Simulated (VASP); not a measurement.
# MgTe (P6_3/mmc) in VASP: further runs

Aim: see how the results for MgTe move with the level of theory and the settings. Levels: r2SCAN, PBE. Tasks: single point.

Program: VASP 6.6.1. These are calculated values, not measurements. Logs are shortened: lines on timing, memory, paths and dates and some standing lists are left out, and cuts for length are marked.

**1. The cell of the first run**

It takes space group P6_3/mmc (No. 194, hexagonal). The conventional cell has a = 4.233 Å, b = 4.233 Å, c = 6.899 Å, α = 90.00°, β = 90.00°, γ = 120.00°. Around Mg (site symmetry -3m) lie 6 Te at 2.99 Å. Around Te (site symmetry -6m2) lie 6 Mg at 2.99 Å.

The cell was built by a generator and needn't be a form met in nature.

**2. Single point, r2SCAN (hydrostatic strain +0.6%)**

File POSCAR:

```
MgTe
1.0
    4.2333818744      0.0000000000      0.0000000000
   -2.1166909372      3.6662162472      0.0000000000
    0.0000000000      0.0000000000      6.8988145496
Mg Te
2 2
Direct
    0.0000000000      0.0000000000      0.0000000000
    0.0000000000      0.0000000000      0.5000000000
    0.3333333333      0.6666666667      0.2500000000
    0.6666666667      0.3333333333      0.7500000000
```

File INCAR.step1:

```
PREC     = Accurate       # precision mode
ENCUT    = 520            # plane-wave cutoff, eV
ISMEAR   = 0              # smearing method
SIGMA    = 0.01           # smearing width, eV
LREAL    = False          # projectors in reciprocal space
LASPH    = True           # aspherical terms in the spheres
NELM     = 100            # most SCF steps
NBANDS   = 16             # bands
GGA      = PE             # functional
ALGO     = Normal         # electronic algorithm
EDIFF    = 1E-4           # SCF threshold, eV
LWAVE    = True           # write WAVECAR
LCHARG   = False          # write CHGCAR
```

File INCAR.step2:

```
PREC     = Accurate       # precision mode
ENCUT    = 520            # plane-wave cutoff, eV
EDIFF    = 1E-6           # SCF threshold, eV
ISMEAR   = 0              # smearing method
SIGMA    = 0.01           # smearing width, eV
LREAL    = False          # projectors in reciprocal space
LASPH    = True           # aspherical terms in the spheres
NELM     = 100            # most SCF steps
ALGO     = Normal         # electronic algorithm
ISIF     = 2              # what is computed and relaxed
LWAVE    = False          # write WAVECAR
LCHARG   = False          # write CHGCAR
METAGGA  = R2SCAN         # meta-GGA
LMIXTAU  = True         
NBANDS   = 16             # bands
ISTART   = 1
```

File KPOINTS:

```
regular mesh
0
Gamma
  12 12 4
```

Potentials or basis: VASP PAW PBE potentials, release 64 (Mg, Te).

The run is started by

```
$ cat potpaw_PBE.64/Mg/POTCAR potpaw_PBE.64/Te/POTCAR > POTCAR
$ cp INCAR.step1 INCAR
$ mpirun -np 1 vasp_std > vasp.out
$ cp INCAR.step2 INCAR
$ mpirun -np 1 vasp_std > vasp.out
```

OUTCAR:

```text
PREC = Accurate
   ENCUT = 520
   EDIFF = 1E-6
   ISMEAR = 0
   LREAL = False
   LASPH = True
   NELM = 100
   ISIF = 2
   METAGGA = R2SCAN
   ISTART = 1

 ion  position               nearest neighbor table
   1  0.000  0.000  0.000-   3 2.99   4 2.99   4 2.99   3 2.99   4 2.99   3 2.99   2 3.45   2 3.45

   2  0.000  0.000  0.500-   3 2.99   4 2.99   4 2.99   3 2.99   4 2.99   3 2.99   1 3.45   1 3.45

   3  0.333  0.667  0.250-   1 2.99   2 2.99   1 2.99   2 2.99   1 2.99   2 2.99
   4  0.667  0.333  0.750-   1 2.99   2 2.99   1 2.99   2 2.99   1 2.99   2 2.99

  LATTYP: Found a hexagonal cell.
 ALAT       =     4.2333818744
 C/A-ratio  =     1.6296225463

  Lattice vectors:

 A1 = (   4.2333818744,   0.0000000000,   0.0000000000)
 A2 = (  -2.1166909372,   3.6662162472,   0.0000000000)
 A3 = (   0.0000000000,   0.0000000000,   6.8988145496)

Analysis of symmetry for initial positions (statically):
=====================================================================
 Subroutine PRICEL returns:
 Original cell was already a primitive cell.

 Routine SETGRP: Setting up the symmetry group for a
 hexagonal supercell.

 Subroutine GETGRP returns: Found 24 space group operations
 (whereof 12 operations were pure point group operations)
 out of a pool of 24 trial point group operations.

The static configuration has the point symmetry D_3d.
 The point group associated with its full space group is D_6h.

Analysis of symmetry for dynamics (positions and initial velocities):
=====================================================================
 Subroutine PRICEL returns:
 Original cell was already a primitive cell.

 Routine SETGRP: Setting up the symmetry group for a
 hexagonal supercell.

 Subroutine GETGRP returns: Found 24 space group operations
 (whereof 12 operations were pure point group operations)
 out of a pool of 24 trial point group operations.

The dynamic configuration has the point symmetry D_3d.
 The point group associated with its full space group is D_6h.

 Subroutine INISYM returns: Found 24 space group operations
 (whereof 12 operations are pure point group operations),
 and found     1 'primitive' translations

----------------------------------------------------------------------------------------

                                     Primitive cell

  volume of cell :     107.0730

  direct lattice vectors                    reciprocal lattice vectors
     4.233381874  0.000000000  0.000000000     0.236217764  0.136380390  0.000000000
    -2.116690937  3.666216247  0.000000000     0.000000000  0.272760779  0.000000000
     0.000000000  0.000000000  6.898814550     0.000000000  0.000000000  0.144952440

  length of vectors
     4.233381874  4.233381874  6.898814550     0.272760779  0.272760779  0.144952440

  position of ions in fractional coordinates (direct lattice)
     0.000000000  0.000000000  0.000000000
     0.000000000  0.000000000  0.500000000
     0.333333333  0.666666667  0.250000000
     0.666666667  0.333333333  0.750000000

  ion indices of the primitive-cell ions
   primitive index   ion index
                 1           1
                 2           2
                 3           3
                 4           4

----------------------------------------------------------------------------------------

 KPOINTS: regular mesh

Automatic generation of k-mesh.
 Grid dimensions read from file:
 generate k-points for:   12   12    4

 Generating k-lattice:

  Cartesian coordinates                     Fractional coordinates (reciprocal lattice)
     0.019684814  0.011365032  0.000000000     0.083333333  0.000000000  0.000000000
     0.000000000  0.022730065  0.000000000     0.000000000  0.083333333  0.000000000
     0.000000000  0.000000000  0.036238110     0.000000000  0.000000000  0.250000000

  Length of vectors
     0.022730065  0.022730065  0.036238110

  Shift w.r.t. Gamma in fractional coordinates (k-lattice)
     0.000000000  0.000000000  0.000000000

 Subroutine IBZKPT returns following result:
 ===========================================

 Found     57 irreducible k-points:

 Following reciprocal coordinates:
            Coordinates               Weight
  0.000000  0.000000  0.000000      1.000000
  0.083333 -0.000000  0.000000      6.000000
  0.166667 -0.000000  0.000000      6.000000
  0.250000 -0.000000  0.000000      6.000000
  0.333333 -0.000000  0.000000      6.000000
  0.416667 -0.000000  0.000000      6.000000
[... 16 lines left out ...]
  0.250000 -0.000000  0.250000     12.000000
  0.333333 -0.000000  0.250000     12.000000
 [... further k-points ...]
   k-points           NKPTS =     57   k-points in BZ     NKDIM =     57   number of bands    NBANDS=     16
   number of dos      NEDOS =    301   number of ions     NIONS =      4
   total plane-waves  NPLWV =  55296
   dimension x,y,z NGX =    32 NGY =   32 NGZ =   54
   dimension x,y,z NGXF=    64 NGYF=   64 NGZF=  108
   ions per type =               2   2
   NGX,Y,Z   is equivalent  to a cutoff of  12.57, 12.57, 13.01 a.u.
   NGXF,Y,Z  is equivalent  to a cutoff of  25.13, 25.13, 26.03 a.u.
 SYSTEM =  unknown system
   PREC   = accura    normal or accurate (medium, high low for compatibility)
   ISTART =      1    job   : 0-new  1-cont  2-samecut
   ICHARG =      0    charge: 1-file 2-atom 10-const
   ISPIN  =      1    spin polarized calculation?
   LNONCOLLINEAR =      F non collinear calculations
   LSORBIT =      F    spin-orbit coupling
   LASPH  =      T    aspherical Exc in radial PAW
   ENCUT  =  520.0 eV  38.22 Ry    6.18 a.u.   7.87  7.87 12.83*2*pi/ulx,y,z
   NELM   =    100;   NELMIN=  2; NELMDL=  0     # of ELM steps
   EDIFF  = 0.1E-05   stopping-criterion for ELM
   LREAL  =      F    real-space projection
   EDIFFG = 0.1E-04   stopping-criterion for IOM
   NSW    =      0    number of steps for IOM
   IBRION =     -1    ionic relax: 0-MD 1-quasi-New 2-CG
   NFREE  =      0    steps in history (QN), initial steepest desc. (CG)
   ISIF   =      2    stress and relaxation
   ISYM   =      2    0-nonsym 1-usesym 2-fastsym
   POTIM  = 0.5000    time-step for ionic-motion
   TEBEG  =    0.0;   TEEND  =   0.0 temperature during run
   PSTRESS=    0.0 pullay stress
   NELECT =      16.0000    total number of electrons
   NUPDOWN=      -1.0000    fix difference up-down
   EMIN   =  10.00;   EMAX   =-10.00  energy-range for DOS
   EFERMI =   0.00;   METHOD = LEGACY
   ISMEAR =     0;   SIGMA  =   0.01  broadening in eV -4-tet -1-fermi 0-gaus
   EFERMI_NEDOS =   21; number of points for ismear=-14 and -15
   IALGO  =     38    algorithm
   IMIX   =      4    mixing-type and parameters
     AMIX     =   0.40;   BMIX     =  1.00
     AMIX_MAG =   1.60;   BMIX_MAG =  1.00
  volume/ion in A,a.u.               =      26.77       180.64
  Fermi-wavevector in a.u.,A,eV,Ry     =   0.868737  1.641674 10.268363  0.754703
  Thomas-Fermi vector in A             =   1.987458
   LORBIT       =      0    0 simple, 1 ext, 2 COOP (PROOUT), +10 PAW based schemes
   METAGGA = R2SCAN    functional components
   LHFCALC =     F    Hartree Fock is set to
   AEXX    =    0.0000 exact exchange contribution
   IVDW    =     0    specifies the selected vdW correction
   LEPSILON=     F    determine dielectric tensor
   LRPA    =     F    only Hartree local field effects (RPA)
 non-spin polarized calculation
 Gauss-broadening in eV      SIGMA  =   0.01
  energy-cutoff  :      520.00
  volume of cell :      107.07
 maximum number of plane-waves:      2922
 NGX is ok and might be reduce to    32
   NGX = 15   NGY = 15   NGZ = 25

 number of electron      15.9999999 magnetization

 Free energy of the ion-electron system (eV)
  ---------------------------------------------------
  ext. energy  EPLUGINS =         0.00000000
  ---------------------------------------------------
  free energy    TOTEN  =       -63.11262996 eV

  energy without entropy =      -63.11262996  energy(sigma->0) =      -63.11262996

 E-fermi :   4.3133     XC(G=0):  -9.3555

 val. band max:        4.2231592414   @ k =   0.0000   0.0000   0.0000
 cond. band min:       5.5800472201   @ k =   0.3333   0.3333   0.0000
 fundamental gap:      1.3568879787
 Fermi energy:         4.3132780399

 k-point     1 :       0.0000    0.0000    0.0000
  band No.  band energies     occupation
      1      -7.5255      2.00000
      2      -6.3787      2.00000
      3      -0.6117      2.00000
      4       3.6512      2.00000
      5       3.6512      2.00000
      6       4.0907      2.00000
[... 8 lines left out ...]
     15      11.1329      0.00000
     16      11.3945      0.00000

 k-point     2 :       0.0833   -0.0000    0.0000
  band No.  band energies     occupation
      1      -7.4727      2.00000
      2      -6.3479      2.00000
      3      -0.5392      2.00000
      4       3.1775      2.00000
      5       3.4894      2.00000
      6       3.6730      2.00000
[... 8 lines left out ...]
     15      10.7966      0.00000
     16      10.8313      0.00000

 k-point     3 :       0.1667   -0.0000    0.0000
  band No.  band energies     occupation
      1      -7.3193      2.00000
      2      -6.2635      2.00000
      3      -0.3239      2.00000
      4       2.1951      2.00000
      5       2.8718      2.00000
      6       3.1706      2.00000
[... 8 lines left out ...]
     15      10.7472      0.00000
     16      11.2746      0.00000

 k-point     4 :       0.2500   -0.0000    0.0000
  band No.  band energies     occupation
      1      -7.0818      2.00000
      2      -6.1511      2.00000
      3       0.0257      2.00000
      4       1.1933      2.00000
      5       2.0396      2.00000
      6       2.8451      2.00000
[... 8 lines left out ...]
     15      11.2259      0.00000
     16      11.5992      0.00000
[... 324 lines left out ...]
 k-point    22 :       0.1667   -0.0000    0.2500
  band No.  band energies     occupation
      1      -7.1955      2.00000
      2      -6.4603      2.00000
      3       0.1411      2.00000
      4       2.2038      2.00000
      5       2.5977      2.00000
      6       3.2828      2.00000
[... 8 lines left out ...]
     15      10.9779      0.00000
     16      11.3245      0.00000

 k-point    23 :       0.2500   -0.0000    0.2500
  band No.  band energies     occupation
      1      -6.9690      2.00000
      2      -6.3180      2.00000
      3       0.3014      2.00000
      4       1.3372      2.00000
      5       1.8652      2.00000
      6       2.9741      2.00000
[... 8 lines left out ...]
     15      11.6827      0.00000
     16      11.6930      0.00000

 k-point    24 :       0.3333   -0.0000    0.2500
  band No.  band energies     occupation
      1      -6.6988      2.00000
      2      -6.1788      2.00000
      3       0.1307      2.00000
      4       0.7566      2.00000
      5       1.4848      2.00000
      6       2.7186      2.00000
[... 8 lines left out ...]
     15      12.5487      0.00000
     16      12.7767      0.00000

 [... further k-points ...]

------------------------ aborting loop because EDIFF is reached ----------------------------------------

  FORCE on cell =-STRESS in cart. coord.  units (eV):
  Direction    XX          YY          ZZ          XY          YZ          ZX
  --------------------------------------------------------------------------------------
  -------------------------------------------------------------------------------------
  Total       -0.6383644     -0.6383644     -0.6372204      0.0000000      0.0000000     -0.0000000
  in kB       -9.5521089     -9.5521089     -9.5349906      0.0000000      0.0000000     -0.0000000
  external PRESSURE =      -9.5464028 kB  Pullay stress =       0.0000000 kB

 VOLUME and BASIS-vectors are now :
 -----------------------------------------------------------------------------
  energy-cutoff  :      520.00
  volume of cell :      107.07
      direct lattice vectors                 reciprocal lattice vectors
     4.233381874  0.000000000  0.000000000     0.236217764  0.136380390  0.000000000
    -2.116690937  3.666216247  0.000000000     0.000000000  0.272760779  0.000000000
     0.000000000  0.000000000  6.898814550     0.000000000  0.000000000  0.144952440

 POSITION                                       TOTAL-FORCE (eV/Angst)
 -----------------------------------------------------------------------------------
      0.00000      0.00000      0.00000        -0.000000      0.000000     -0.000000
      0.00000      0.00000      3.44941        -0.000000      0.000000     -0.000000
     -0.00000      2.44414      1.72470        -0.000000      0.000000      0.000000
      2.11669      1.22207      5.17411         0.000000     -0.000000     -0.000000
 -----------------------------------------------------------------------------------
    total drift:                                0.000000     -0.000000      0.000000

  FREE ENERGIE OF THE ION-ELECTRON SYSTEM (eV)
  ---------------------------------------------------
  free  energy   TOTEN  =       -63.1126299561 eV

  energy  without entropy=      -63.1126299561  energy(sigma->0) =      -63.11262996
```

Run time: 2.6 min. Hardware: 1 thread of Intel Xeon 6975P-C (Granite Rapids), shared host; peak memory 0.29 GiB.

Results:

```
Free energy            : -63.1126 eV
Pressure               : -1.0 GPa
Band gap on the k mesh : 1.36 eV, indirect (least direct gap 2.59 eV)
```

Levels at points of the mesh, in eV from the valence-band top:
```csv
k point,band 5,band 6,band 7,band 8,band 9,band 10,band 11,band 12
"(0.00, 0.00, 0.00)",-0.57,-0.13,-0.13,0.00,2.59,3.54,5.66,5.85
"(0.50, 0.00, 0.00)",-2.88,-1.87,-1.81,-0.58,2.78,2.86,3.85,4.91
"(0.00, 0.00, 0.50)",-0.35,-0.35,-0.35,-0.35,3.56,3.56,5.51,5.51
"(0.50, 0.00, 0.50)",-1.47,-1.47,-1.33,-1.33,2.64,2.64,4.13,4.13
```

Caveat: the PAW data sets were made with another functional, which shifts forces and pressure a little; spin-orbit coupling is left out, which moves the levels of the heavy elements.

[end of part 1 of 2]
